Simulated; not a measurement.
**What a change of settings does to a run on CuO**

The structure comes from a relaxation in the same program, started in the zincblende type. Whether it is a known phase or the ground state wasn't checked. The listed cell was then made from it by scaling, straining or moving an atom.

First run: DFT, PBE, all-electron LAPW, scalar-relativistic.

Command: `dft run input.yaml --threads 1 --pin off --max-ram 2048MiB --backend cpu --events-out ev --progress --plain --runs-dir out` The run took 42 s on 1 thread of AMD EPYC 7R43 64-Core Processor (Zen 3), with other jobs on the host, peak memory 0.5 GiB.

```yaml
crystal:
  lattice:
    - [0.0, 2.3061620674, 2.3061620674]
    - [2.3061620674, 0.0, 2.3061620674]
    - [2.3061620674, 2.3061620674, 0.0]
  atoms:
    - { symbol: Cu, position: [0.0, 0.0, 0.0] }
    - { symbol: O, position: [0.25, 0.25, 0.25] }
kpoints:
  mp_grid: { grid: [16, 16, 16] }
scf:
  occupations: { method: fermi_dirac, width: 0.05 }
hamiltonian:
  xc: pbe
  pseudopotentials: { kind: all_electron, lapw: { basis_error: 0.001 } }
output:
  forces: true
  stress: true
  eigenvalues: true
```

Result: converged; pressure -6.94 GPa; 8 SCF iterations.

The input is then changed:

```diff
@@ -14,4 +14,5 @@
   xc: pbe
   pseudopotentials: { kind: all_electron, lapw: { basis_error: 0.001 } }
+  dispersion: d3bj
 output:
   forces: true
```

**Question.** What does the second run give?

**Answer.** It converged; pressure -10.06 GPa; 8 SCF iterations.
